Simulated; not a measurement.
Method: DFT PBE, scalar-relativistic, plane waves, PAW. All cells share a 420 eV cutoff and Γ-centred k meshes spaced at most about 0.3 Å⁻¹ (2π included). No spin polarisation.

Each guess is relaxed in cell and atoms at zero pressure, on a coarse mesh first where it starts far from rest and then on a converged one. The steps can't lower the symmetry of the start, but it can rise. Energies are static (0 K, no zero-point motion).

Two unrelaxed guesses for AlB2N3:

Guess 1.

Space group C2 (No. 5). a = 7.726 Å, b = 4.457 Å, c = 3.820 Å, α = 90.00°, β = 109.70°, γ = 90.00°
| atom | site | symmetry | x | y | z |
| --- | --- | --- | --- | --- | --- |
| Al | 2a | 2 | 0.0000 | 0.3333 | 0.0000 |
| B | 4c | 1 | 0.6667 | 0.3333 | 0.0000 |
| N | 2a | 2 | 0.0000 | 0.6667 | 0.0000 |
| N | 4c | 1 | 0.6667 | 0.6667 | 0.0000 |

Guess 2.

Space group P-62m (No. 189). a = 4.532 Å, b = 4.532 Å, c = 6.961 Å, α = 90.00°, β = 90.00°, γ = 120.00°
| atom | site | symmetry | x | y | z |
| --- | --- | --- | --- | --- | --- |
| Al | 2c | -6.. | 0.3333 | 0.6667 | 0.0000 |
| B | 1a | -62m | 0.0000 | 0.0000 | 0.0000 |
| B | 3g | m2m | 0.6667 | 0.6667 | 0.5000 |
| N | 2d | -6.. | 0.3333 | 0.6667 | 0.5000 |
| N | 1b | -62m | 0.0000 | 0.0000 | 0.5000 |
| N | 3f | m2m | 0.6667 | 0.6667 | 0.0000 |

Task: Which guess leads to the lower structure, and by how much?

Result: Guess 1 ends lower, by 260 meV/atom. Guess 1: C2 at 10.3 Å³/atom → C2 at 12.0 Å³/atom; Guess 2: P-62m at 10.3 Å³/atom → P-62m at 11.4 Å³/atom. Counting N atoms around Al and B (those within 1.25 times the shortest such distance or 1.15 times the sum of covalent radii), the end of guess 1 and the end of guess 2 both have Al 3, B 3. End of guess 1. Conventional cell: a = 8.153 Å, b = 4.695 Å, c = 4.088 Å, β = 113.0°. Al is surrounded by 3 N at 1.79 Å; B is surrounded by 3 N at 1.47 Å; N on a site of symmetry 2 has 2 B at 1.47 Å and 1 Al at 1.79 Å; 1 more site not described. End of guess 2. Conventional cell: a = 4.755 Å, c = 7.012 Å. Al is surrounded by 3 N at 1.69 Å; B on a site of symmetry -62m is surrounded by 3 N at 1.39 Å; N on a site of symmetry -6 has 3 B at 1.59 Å; 3 more sites not described.

Cells without such a test can be saddle points. Shaken at random and relaxed again, the end of guess 1 falls into a cell with space group P1 (No. 1), 54 meV/atom lower, so it is a saddle point or a shallow minimum. Neither end is the lowest form computed: that has space group Cm (No. 8) and lies 85 meV/atom below the better end. No dispersion correction is applied, so the spacing and binding between layers, chains or molecules are poorly described (C2, P-62m), and this can change margins and order among such cells. Some types were kept out of the candidates beforehand, so the set may lack a known form.
